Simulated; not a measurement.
input.yaml

```yaml
crystal:
  lattice:
    - [4.2293670726, 0.0, 0.0]
    - [-2.1146835363, 3.6627393268, 0.0]
    - [0.0, 0.0, 2.6120788274]
  atoms:
    - { symbol: Ir, position: [1.0, 1.0, 0.0] }
    - { symbol: Ir, position: [0.3333333333, 0.6666666667, 0.5] }
    - { symbol: Ir, position: [0.6666666667, 0.3333333333, 0.5] }
hamiltonian:
  xc: r2scan
  pseudopotentials:
    kind: paw
    paw:
      Ir: "pseudopotentials/Ir.paw"
basis:
  ecutwfc: 500
  fft_grid_basis: typed
kpoints:
  mp_grid: { grid: [10, 10, 13], shift: [0, 0, 0] }
magnetization:
  spin_polarized: false
scf:
  occupations: { method: fermi_dirac, width: 0.1 }
  lower_state_search: "off"
output:
  stress: true
  write_density: true
  write_potential: true
  elf: true
  volumetric_format: npy
```

Output

```
Engine: dft, x86_64-unknown-linux-gnu
Pseudopotentials: kind: paw
Pseudopotential: Ir, paw, valence charge 17, recommended cutoff 500 eV (meta_gga) 
Functional definition: r2SCAN
  parameter k0 = 0.174
  parameter k1 = 0.065
  parameter a1 = 4.9479
  exchange = r2scan_x(k0 = k0, k1 = k1, a1 = a1)
  correlation = r2scan_c
Crystal: 3 atoms, lattice volume = 40.464 Å³
Basis set: ecut = 500 eV, 1011 PW (Γ), exchange–correlation on 128×128×80 points (64 copies of the dense FFT grid, shifted against one another)
Bands: 31, of which v1, the nominal top of the filled ones, is band 26 counted from 1 (25 counted from 0)
Symmetry: 24 space group operations
Space group: P6/mmm (ITA 191), of the structure as read, at distance tolerance 3.4e-5 Å
k-points: 98 of 1300
Non-local potential: Ir, projectors of the file, l = 0: 3, l = 1: 2, l = 2: 2, l = 3: 1
PAW form: soft (Blöchl's): semilocal exchange-correlation on the pseudo side does not see the compensation charge
PAW frozen core: Ir, regenerated for the run's functional (the file was generated under x = pbe(κ = 0.804, μ = 0.2195149727645171), c = pbe(β = 0.06672455060314922))
PAW one-centre angular grid: Ir, 590 points (default); XC on 160 Gauss nodes
Initial density: superposition of atomic densities (neutral atoms: chi_scale 0, normalization atom), corrected by the library's trained network
Initial wavefunctions: pseudopotential atomic-orbital guess
Functional: x = r2scan, c = r2scan; τ floored in thin density (d = 2e-4 eV/Å³)
SCF iter   1: F=-35844.799218 eV  HF=-35844.703996 eV  |F-HF|=9.52e-2  |Δ(HF+E_count)|=         —  Δρ=1.35e-2  dr2=3.12e-2  dr2_τ=1.42e-1  ethr=1.77e-3  ⟨swp⟩=5.7  Hψ=11614  notcnv=0
SCF iter   2: F=-35844.808009 eV  HF=-35844.806826 eV  |F-HF|=1.18e-3  |Δ(HF+E_count)|=   1.03e-1  Δρ=8.15e-3  dr2=1.11e-2  dr2_τ=1.41e-3  ethr=6.12e-5  ⟨swp⟩=2.0  Hψ=6030  notcnv=0
SCF iter   3: F=-35844.645685 eV  HF=-35844.831265 eV  |F-HF|=1.86e-1  |Δ(HF+E_count)|=   2.44e-2  Δρ=1.51e-2  dr2=1.99e-1  dr2_τ=1.93e-2  ethr=2.17e-5  ⟨swp⟩=2.0  Hψ=6236  notcnv=0  recentre
SCF iter   4: F=-35844.810486 eV  HF=-35844.811115 eV  |F-HF|=6.29e-4  |Δ(HF+E_count)|=   2.01e-2  Δρ=1.58e-3  dr2=9.71e-4  dr2_τ=1.83e-4  ethr=2.17e-5  ⟨swp⟩=2.0  Hψ=5149  notcnv=0
SCF iter   5: F=-35844.811098 eV  HF=-35844.811042 eV  |F-HF|=5.64e-5  |Δ(HF+E_count)|=   7.39e-5  Δρ=5.90e-4  dr2=5.51e-5  dr2_τ=1.26e-5  ethr=1.90e-6  ⟨swp⟩=2.2  Hψ=5171  notcnv=0
SCF iter   6: F=-35844.811115 eV  HF=-35844.811111 eV  |F-HF|=3.99e-6  |Δ(HF+E_count)|=   6.97e-5  Δρ=1.15e-4  dr2=2.06e-6  dr2_τ=4.04e-7  ethr=1.08e-7  ⟨swp⟩=2.0  Hψ=4398  notcnv=0
SCF iter   7: F=-35844.811117 eV  HF=-35844.811117 eV  |F-HF|=1.53e-7  |Δ(HF+E_count)|=   5.40e-6  Δρ=1.83e-5  dr2=4.68e-8  dr2_τ=1.98e-8  ethr=1.96e-10  ⟨swp⟩=7.2  Hψ=21622  notcnv=0
SCF 1 converged in 7 iterations: F = -35844.811117 eV  dr2 = 4.68e-8
SCF converged after 7 iterations
Free energy (F): -35844.811117 eV
Harris-Foulkes:  -35844.811117 eV  (|F-HF|=1.53e-7)
Internal energy: -35844.683458 eV  (E = F + TS)
E sigma→0 (E₀):  -35844.747288 eV
Entropy (-TS):   -0.127659 eV (-42.553 meV/atom)
Fermi energy:    27.166384 eV
--- Per-component energies (eV) ---
  E_band       = -230.923177
  E_kinetic    = 1882.151316
  E_local      = -3064.951286  (includes V_loc(G=0)·N_el)
  E_nonlocal   = 224.211593
  E_hartree    = 1196.173106
  E_xc         = -769.798958
  E_vxc        = -1005.657611  (∫ρ·V_xc dr)
  E_paw        = -27750.916411  (= ΣΔE_a)
  E_vpaw       = -721.397087  (= ΣTr[D̂ρ^β])
  E_aug_tail   = -0.000022  (compensation charges beyond the density's cutoff)
  E_vtau       = 62.366115  (kinetic-family band-sum trace: ∫τ·v_τ [+ j·A + Jᵃ·Aᵃ] dr)
  E_ewald      = -7560.602117
  E_core_change = -0.950681  (= ΣΔE_core)
  E_smearing   = -0.127659  (= −TS)
  E_closure    = 0.000000  (closes the sum)
  Σ components = -35844.811117   (vs F -35844.811117, Δ=0.00e0)
--- Stress (GPa, compression-positive) ---
       37.562860       0.000000       0.000000
        0.000000      37.562860       0.000000
        0.000000       0.000000      32.478519
  P = ⅓ Tr σ = 35.8681 GPa (358.681 kbar)
--- Band table (eV; the first three rows and the last of 98) ---
  k-point 0: bands = ["-67.8936", "-67.7355", "-67.7309", "-24.6509", "-24.6509", "-24.1845", "-24.1845", "-23.8778", "-23.6354", "-23.6251", "-23.6251", "-23.5418", "15.1483", "18.9005", "21.6287", "21.9620", "21.9620", "21.9714", "21.9714", "22.4810", "23.5969", "23.5969", "24.6973", "24.6973", "24.7717", "24.7717", "28.5645", "28.5645", "34.2124", "35.6519", "36.6835"]
  k-point 1: bands = ["-67.8906", "-67.7337", "-67.7286", "-24.6465", "-24.6465", "-24.1738", "-24.1738", "-23.9138", "-23.6789", "-23.6287", "-23.6287", "-23.5788", "15.3454", "19.1265", "21.7599", "21.7599", "21.7927", "21.7927", "21.9408", "22.6959", "23.4371", "23.4371", "24.7696", "24.7696", "25.0133", "25.0133", "28.4339", "28.4339", "34.1204", "35.6892", "36.8942"]
  k-point 2: bands = ["-67.8822", "-67.7287", "-67.7222", "-24.6344", "-24.6344", "-24.1431", "-24.1431", "-24.0126", "-23.7991", "-23.6808", "-23.6398", "-23.6398", "15.9059", "19.7521", "21.1892", "21.1892", "21.3608", "21.3608", "22.8548", "23.3116", "23.3116", "23.3468", "24.7072", "24.7072", "25.5757", "25.5757", "28.1602", "28.1602", "33.8463", "35.7919", "37.1723"]
  k-point 97: bands = ["-67.7754", "-67.7564", "-67.7049", "-24.8208", "-24.3759", "-24.3247", "-24.3014", "-24.2313", "-24.0958", "-23.8721", "-23.8481", "-23.6476", "18.5214", "19.7168", "20.5264", "20.5577", "21.1014", "21.3902", "21.9473", "22.8199", "23.6282", "24.0049", "25.3328", "27.4646", "27.8984", "28.4957", "29.1261", "29.3877", "31.7805", "32.9876", "34.7546"]
```

Command:

```sh
dft run input.yaml --threads 1 --pin off --max-ram 3584MiB --backend cpu --events-out ev --progress --plain --runs-dir out
```

On 1 thread of Intel(R) Xeon(R) Platinum 8259CL CPU @ 2.50GHz (Skylake/Cascade Lake) (shared host) this took about 22 s of wall time and 22 s of CPU time.
